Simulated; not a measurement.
Theory: DFT PBE, scalar-relativistic, plane waves, PAW. Settings: cutoff 420 eV, Γ-centred meshes spaced at most about 0.3 Å⁻¹, and about 0.25 Å⁻¹ or finer for metals (2π included), Gaussian smearing. Spin is collinear in cells that carry moments; the others ran without spin or lost their moments.

Temperature and zero-point effects are left out.

Two relaxed structures of ZrTiS3:

A. (parallel moments up to 0.8 μB)

```cif
data_structure
_symmetry_space_group_name_H-M 'P4mm'
_symmetry_Int_Tables_number 99
_cell_length_a 4.2945
_cell_length_b 4.2945
_cell_length_c 6.0260
_cell_angle_alpha 90.000
_cell_angle_beta 90.000
_cell_angle_gamma 90.000
_cell_volume 111.14
loop_
_atom_site_label
_atom_site_type_symbol
_atom_site_symmetry_multiplicity
_atom_site_Wyckoff_symbol
_atom_site_fract_x
_atom_site_fract_y
_atom_site_fract_z
_atom_site_occupancy
Zr1 Zr 1 b 0.50000 0.50000 0.59536 1
Ti1 Ti 1 a 0.00000 0.00000 0.01933 1
S1 S 2 c 0.50000 0.00000 0.83621 1
S2 S 1 a 0.00000 0.00000 0.40289 1
```

B. (no moments)

```cif
data_structure
_symmetry_space_group_name_H-M 'Ama2'
_symmetry_Int_Tables_number 40
_cell_length_a 7.9738
_cell_length_b 7.4535
_cell_length_c 6.0614
_cell_angle_alpha 90.000
_cell_angle_beta 90.000
_cell_angle_gamma 90.000
_cell_volume 360.25
loop_
_atom_site_label
_atom_site_type_symbol
_atom_site_symmetry_multiplicity
_atom_site_Wyckoff_symbol
_atom_site_fract_x
_atom_site_fract_y
_atom_site_fract_z
_atom_site_occupancy
Zr1 Zr 4 b 0.75000 0.91351 0.53550 1
Ti1 Ti 4 a 0.00000 0.00000 0.98087 1
S1 S 8 c 0.56052 0.18712 0.65768 1
S2 S 4 b 0.75000 0.08379 0.16702 1
```

Problem. Which is lower in energy, and by how much?

Solution. B is lower, by 0.32 eV/atom. A has space group P4mm (No. 99), 22.2 Å³/atom and no gap on its mesh; B has space group Ama2 (No. 40), 18.0 Å³/atom and no gap. Counting S atoms around Ti and Zr (those within 1.25 times the shortest such distance or 1.15 times the sum of covalent radii), A has Zr 4, Ti 5 and B has Zr 6, Ti 6. Their magnetic states differ too. The denser one is the lower, and pressure would at first widen the difference. In A, Zr is surrounded by 4 S at 2.59 Å; Ti has 5 S at 2.31–2.41 Å; S on a site of symmetry 2mm has 2 Ti at 2.41 Å and 2 Zr at 2.59 Å; 1 more site not described. In B, around Zr lie 6 S at 2.57–2.69 Å, 2 S at 3.22 Å and 2 Ti at 3.42 Å; Ti is surrounded by 4 S at 2.37–2.45 Å, 2 S at 2.61 Å and 2 Zr at 3.42 Å; S on a site of symmetry 1 is surrounded by 1 Ti at 2.45 Å, 1 Ti at 2.61 Å and 2 Zr at 2.64–2.69 Å; 1 more site not described. Origin: A, invented; B, invented, then shaken at random and relaxed again.

Another magnetic order may lie lower. Cells relaxed within their symmetry can be saddle points.
